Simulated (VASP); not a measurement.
A run of VASP 6.6.1:

POSCAR

```
TaS2                                    
1.0
    3.3164777076      0.0000000000      0.0000000000
   -1.6582388538      2.8721539453      0.0000000000
    0.0000000000      0.0000000000     19.1200000000
  S               Ta            
     2     1
Direct
     0.6666669999999968    0.3333330000000032    0.4181367576965141
     0.6666669999999968    0.3333330000000032    0.5818632423034857
     0.3333330000000032    0.6666669999999968    0.5000000000000000
```

File INCAR.step1:

```
SYSTEM = TaS2
PREC = Accurate
ENCUT = 520
EDIFF = 1E-5
ISMEAR = 0
SIGMA = 0.08
LREAL = .False.
LASPH = .True.
NELM = 100
ALGO = Normal
ISIF = 2
LWAVE = .True.
LDIPOL = .True.
IDIPOL = 3
DIPOL = 0.5 0.5 0.500
GGA = PE
KPAR = 4
```

Contents of INCAR.step2:

```
SYSTEM = TaS2
PREC = Accurate
ENCUT = 520
EDIFF = 1E-6
ISMEAR = 0
SIGMA = 0.08
LREAL = .False.
LASPH = .True.
NELM = 100
ALGO = Normal
ISIF = 2
LWAVE = .False.
LCHARG = .True.
LDIPOL = .True.
IDIPOL = 3
DIPOL = 0.5 0.5 0.500
GGA = PE
LHFCALC = .True.
HFSCREEN = 0.2
PRECFOCK = Fast
LVHAR = .True.
LVACPOTAV = .True.
ISTART = 1
KPAR = 4
```

The input KPOINTS:

```
Automatic mesh
0
Gamma
  6 6 1
  0 0 0
```

Potentials or basis: VASP PAW PBE potentials, release 64 (S, Ta_pv).

Command:

```console
$ cat potpaw_PBE.64/S/POTCAR potpaw_PBE.64/Ta_pv/POTCAR > POTCAR
$ cp INCAR.step1 INCAR
$ mpirun -np 4 vasp_std > vasp.out
$ cp INCAR.step2 INCAR
$ mpirun -np 4 vasp_std > vasp.out
```

Hardware: 4 MPI ranks on Intel(R) Xeon(R) 6975P-C (Granite Rapids), with other jobs on the host.

Task: Estimate the wall time of this run.

Result: Wall time 84 s on 4 MPI ranks on Intel(R) Xeon(R) 6975P-C (Granite Rapids) (shared host), peak memory 0.42 GiB a rank. Counts: scf iterations 18, k points 7.
